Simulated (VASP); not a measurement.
Crystal: DyN.

```xyz
2
Lattice="2.9624 0.0000 0.0000 0.0000 2.9624 0.0000 0.0000 0.0000 2.9624" Properties=species:S:1:pos:R:3 pbc="T T T"
Dy    0.0000    0.0000    0.0000
N     1.4812    1.4812    1.4812
```

The cell comes from a database or a generator and needn't be the stable form of this composition.

Base run:

```yaml
Program: VASP 6.6.1
Functional: r2SCAN
Potentials_or_basis: VASP PAW PBE potentials, release 64 (Dy, N)
Cutoff: 520 eV
k_mesh: 6 × 6 × 6
Occupations: gaussian, width 0.05 eV
Spin: collinear spin, ferromagnetic start
Starting_moments: "[5.0, 0.0] μB"
Hubbard_terms: Dy f U = 6 eV
```

Its results: band gap on the k mesh none (metal or under the smearing width); pressure 4.6 GPa; net moment 4.94 μB per cell; site moments Dy +4.61; N +0.15 μB.

Problem. The run is repeated on the same cell with these changes: hubbard terms from Dy f U = 6 eV to Dy f U = 8 eV. What comes out?

Solution. Band gap on the k mesh none (metal or under the smearing width); pressure 6.4 GPa; net moment 4.95 μB per cell; site moments Dy +4.53; N +0.20 μB.

Caveats: the magnetic or orbital state may not be the lowest; the PAW data sets were made with another functional, which shifts forces and pressure a little; spin-orbit coupling is left out, which moves the levels of the heavy elements.

Not every run made on this cell is shown here.

Cost: of two timed runs behind this (r2SCAN+U single point; inputs of 2 atoms), the shorter took 2.1 min of wall time and the longer 3.5 min, on one MPI rank of Intel Xeon Platinum 8488C (Sapphire Rapids). Launch command: `mpirun -np 1 vasp_std > vasp.out`. The hosts were shared with other jobs.
